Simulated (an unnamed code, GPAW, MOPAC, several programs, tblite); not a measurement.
# TeWS (a single layer): cheap methods against density-functional theory

Aim: run TeWS as a single layer in vacuum through methods of unlike cost and see what each gets.

Program: MOPAC, tblite, GPAW, the unnamed code (versions at each run). Level of theory: no spin polarisation, static lattice; gaps from single points on the cell relaxed beforehand with r²SCAN. These are calculated values, not measurements.

### 1 Starting point

The structure is trigonal, space group P3m1 (No. 156). Conventional cell: a = 3.362 Å, b = 3.362 Å, c = 31.266 Å, α = 90.00°, β = 90.00°, γ = 120.00°. Around W (site symmetry 3m) lie 3 S at 2.44 Å and 3 Te at 2.71 Å. S (site symmetry 3m) is surrounded by 3 W at 2.44 Å. Te (site symmetry 3m) is surrounded by 3 W at 2.71 Å.

Coordinates:

```xyz
3
Lattice="3.3623 0.0000 0.0000 -1.6812 2.9119 0.0000 0.0000 0.0000 31.2656" Properties=species:S:1:pos:R:3 pbc="T T T"
W     0.0000    1.9413    9.1398
S     1.6812    0.9706   10.6106
Te    1.6812    0.9706    7.2497
```

The cell holds a single layer (2H monolayer (Janus)) with vacuum along c; the form is built, and need not be the compound's stable one.

**Question.** The methods are PM7, GFN1-xTB (tblite), GFN2-xTB (tblite), PBE/single-zeta, coarse PBE, GLLB-SC, PBE, r2SCAN. What gap does r2SCAN give on this cell, and which other methods (full PBE left aside) come nearest to r2SCAN and farthest in gap?

| quantity | value |
| --- | --- |
| r2SCAN | gap 1.26 eV |
| gap: nearest and farthest of the other methods | GFN1-xTB (tblite) (+0.05 eV), PM7 (+4.04 eV) |

Among the 6 methods compared for the gap (full PBE left aside), GFN1-xTB (tblite) is nearest to r2SCAN and PM7 farthest. A minimal basis or a coarse cutoff and mesh shifts results by its own error, so closeness to r2SCAN can be chance. Cluster runs see only the k-points that fold onto the zone centre, so their gaps can miss the band edges. GLLB-SC is compared with its derivative discontinuity added. CPU cost: r2SCAN, 43 s. r2SCAN is a yardstick, not the truth: it usually gives gaps below the measured ones. Spin-orbit coupling is left out throughout.

Hardware for the timed runs behind this: 1 to 2 threads of Arm Neoverse V1. The hosts were shared with other jobs. The unnamed code was a development build.
